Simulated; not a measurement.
A generator proposed this cell of Be2Se3.

```
Be Se
1.0
     2.74299   -2.66861    0.00000
     2.74299    2.66861    0.00000
    -1.39344    0.00000    5.48856
Be Se
2 3
Direct
  0.19130 0.19130 0.79890
  0.80870 0.80870 0.20110
  0.70110 0.70110 0.73850
  0.29890 0.29890 0.26150
  0.50000 0.50000 0.50000
```

All numbers below come from an electronic-structure code, DFT PBE, scalar-relativistic, plane waves, PAW. Settings: cutoff 420 eV, Γ-centred mesh 4×4×4 on the computed 5-atom cell, Gaussian smearing of 0.10 eV; no spin polarisation.

The zero of energy is the elements' standard structures at the same level; no fitted shifts are applied.

Q: What does a single point on this coarse mesh give?

A: The pressure is 132.5 GPa (the mean over three directions, positive in compression), the largest force is 65.36 eV/Å, and the energy is +7.37 eV/atom against the elements. The shortest distance is 1.52 Å, so close that the PAW spheres overlap strongly and these values are rough.

Q: Is it a good guess?

A: A poor one: relaxing gains about 7.5 eV/atom (the start's value is from the coarse mesh, so the gain is rough) in 22 ionic steps and ends at −0.16 eV/atom on the finer mesh. The symmetry stays C2/m (No. 12). The volume per atom grows by 40.2 %, from 16.1 to 22.5 Å³. The shortest distance goes from 1.52 Å (Se–Se) to 2.13 Å (Be–Se). Conventional cell: a = 5.553 Å, b = 7.324 Å, c = 5.630 Å, β = 100.2°. Be is surrounded by 3 Se at 2.13–2.14 Å; Se on a site of symmetry m has 2 Be at 2.13 Å and 1 Se at 2.72 Å; around Se on a site of symmetry 2/m lie 2 Be at 2.14 Å and 2 Se at 2.72 Å.

The last run used a 10×10×8 mesh (in the run's order of axes) for its 5-atom cell and Gaussian smearing of 0.10 eV. No dispersion correction is applied, so the spacing and binding between layers, chains or molecules are poorly described. The reference form of Se is held partly by dispersion forces, which this level lacks. The relaxation can't lower the symmetry of the start, and the grade says only how near the guess is to its own end. Symmetry constrained the relaxation, so the result can be a saddle point. Another cell of Be2Se3 relaxed alike, in P-62m, lies 118 meV/atom lower, so this cell isn't the stable form at this level.

Wall time of the runs with 5 atoms in the input, where recorded: PBE single point, 7.2 s; PBE cell relaxation (3 runs), 2.2 to 6.3 min each. They ran on one thread of AMD EPYC (Zen 3). Launch command: `dft run input.yaml --threads 1 --pin off --max-ram 2560MiB --backend cpu --events-out ev --progress --plain --runs-dir out`. The times give a sense of scale, and aren't a controlled comparison. The hosts were shared with other jobs. The program was a development build.
